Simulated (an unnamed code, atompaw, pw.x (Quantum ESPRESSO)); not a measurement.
Equation-of-state test of one PAW (atompaw) potential (silicon)

silicon, PAW, made with atompaw 4.2.0.5 (LDA (PW92), scalar-relativistic). Core [Ne], reference 3s2 3p2. Waves: 3s (bound): rc 1.75 bohr; 3s channel at -0.4 Ry: rc 1.85 bohr; 3p (bound): rc 1.80 bohr; 3p channel at 0.5 Ry: rc 1.80 bohr; 3d channel at 0.5 Ry: rc 1.85 bohr. Local part: bessel scheme, radius 1.08 bohr. Core correction: smooth core density matched at 1.60 bohr. Augmentation charge: sinc compensation charge, radius 1.50 bohr; PAW radius 1.85 bohr; waves and projectors: custom rrkj gramschmidtortho.

Atomic tests: cutoffs needed: 8 Ry and 15 Ry (the cutoffs (Ry, on a coarse ladder) from which the occupation-weighted sum of valence levels, in a spherical-Bessel basis at the reference potential, stays within 10 and 1 mRy of its value at 400 Ry); ghost test: no extra level below or beside the all-electron valence levels (s, p, d, f tested) (spherical-Bessel basis up to 400 Ry, 20 bohr box); lowest eigenvalue of the overlap operator: 0.12 (s channel).

Crystal test: diamond Si in pw.x 7.5, no spin, 9³ k-points, Fermi–Dirac smearing 0.01 Ry, cutoffs 40/400 Ry. The reference is all-electron LAPW (unnamed code) with the same functional, mesh and smearing; V0 and B0 come from Birch–Murnaghan fits to the pressures at five volumes. Errors are pseudo minus all-electron; Δ is the rms difference of the E(V) curves that follow from these fits, minima aligned, over ±6 % about the mean V0. Mesh and smearing are coarse, so the numbers serve the comparison and aren't converged zero-temperature values; the lattice is a test structure that the element need not adopt.

All-electron: a0 = 5.400 Å (V0 = 19.69 Å³/atom), B0 = 96.2 GPa.

How far does the potential miss the all-electron equation of state?

mean pressure error (GPa): +0.17; a0 (Å): 5.404; a0 error (%): +0.06; B0 error (%): +0.4; Δ (meV/atom): 0.7.

```tsv
V (Å³/atom)	P all-electron (GPa)	P pseudo (GPa)
18.709	5.46	5.69
19.202	2.53	2.73
19.694	-0.03	0.14
20.186	-2.29	-2.14
20.679	-4.26	-4.14
```

At the middle volume, how do free energy and pressure move when the wave cutoff is lowered (ecutrho held at 400 Ry)?

| cutoff (Ry) | shift of F (meV/atom) | shift of P (GPa) |
| --- | --- | --- |
| 18 | +15.5 | -0.10 |
| 24 | +4.2 | -0.12 |
| 32 | +0.3 | +0.01 |

Input at the middle volume:

```
&control
  calculation='scf', prefix='x', pseudo_dir='./', outdir='./tmp', tstress=.true., disk_io='low'
/
&system
  ibrav=0, nat=2, ntyp=1, ecutwfc=40, ecutrho=400, nbnd=11,
  occupations='smearing', smearing='fd', degauss=0.01
/
&electrons
  conv_thr=1e-09, mixing_beta=0.4, electron_maxstep=70
/
ATOMIC_SPECIES
Si 1.0 Si.UPF
CELL_PARAMETERS angstrom
  0.00000000 2.70050288 2.70050288
  2.70050288 0.00000000 2.70050288
  2.70050288 2.70050288 0.00000000
ATOMIC_POSITIONS crystal
Si 0.0000 0.0000 0.0000
Si 0.2500 0.2500 0.2500
K_POINTS automatic
9 9 9 0 0 0
```

```bash
pw.x < Si.scf.in > Si.scf.out
```

Lines of the output:

```
Message from routine setup:
     using ibrav=0 with symmetry is DISCOURAGED, use correct ibrav instead
     lattice parameter (alat)  =       7.2170  a.u.
     unit-cell volume          =     265.8034 (a.u.)^3
     number of electrons       =         8.00
     number of Kohn-Sham states=           11
     kinetic-energy cutoff     =      40.0000  Ry
     charge density cutoff     =     400.0000  Ry
     scf convergence threshold =      1.0E-09
     Exchange-correlation= SLA PW NOGX NOGC
     number of k points=    35  Fermi-Dirac smearing, width (Ry)=  0.0100
     negative rho (up, down):  1.017E-02 0.000E+00
     iteration #  1     ecut=    40.00 Ry     beta= 0.40
     negative rho (up, down):  1.059E-02 0.000E+00
     total energy              =     -89.29548434 Ry
     estimated scf accuracy    <       0.05995424 Ry
     iteration #  2     ecut=    40.00 Ry     beta= 0.40
     negative rho (up, down):  1.068E-02 0.000E+00
     total energy              =     -89.29205623 Ry
     estimated scf accuracy    <       0.01502231 Ry
     iteration #  3     ecut=    40.00 Ry     beta= 0.40
     negative rho (up, down):  1.014E-02 0.000E+00
     total energy              =     -89.29322016 Ry
     estimated scf accuracy    <       0.00032859 Ry
     iteration #  4     ecut=    40.00 Ry     beta= 0.40
     negative rho (up, down):  1.004E-02 0.000E+00
     total energy              =     -89.29332688 Ry
     estimated scf accuracy    <       0.00001451 Ry
     iteration #  5     ecut=    40.00 Ry     beta= 0.40
     negative rho (up, down):  9.742E-03 0.000E+00
     total energy              =     -89.29332850 Ry
     estimated scf accuracy    <       0.00000096 Ry
     iteration #  6     ecut=    40.00 Ry     beta= 0.40
     negative rho (up, down):  9.753E-03 0.000E+00
     total energy              =     -89.29332868 Ry
     estimated scf accuracy    <       0.00000004 Ry
     iteration #  7     ecut=    40.00 Ry     beta= 0.40
     negative rho (up, down):  9.753E-03 0.000E+00
     the Fermi energy is     6.4461 ev
!    total energy              =     -89.29332869 Ry
     estimated scf accuracy    <          4.1E-10 Ry
     smearing contrib. (-TS)   =      -0.00038181 Ry
     The total energy is F=E-TS. E is the sum of the following terms:
     one-electron contribution =       5.88169068 Ry
     hartree contribution      =       1.07693391 Ry
     xc contribution           =      -5.64815712 Ry
     ewald contribution        =     -16.88912557 Ry
     one-center paw contrib.   =     -73.71428879 Ry
     convergence has been achieved in   7 iterations
     negative rho (up, down):  9.753E-03 0.000E+00
          total   stress  (Ry/bohr**3)                   (kbar)     P=        1.37
```

The run at the middle volume (35 k-points, 7 iterations) took about 5.6 s on one core of a shared host (Intel(R) Xeon(R) 6975P-C, 32 threads, 248 GiB, load 9).
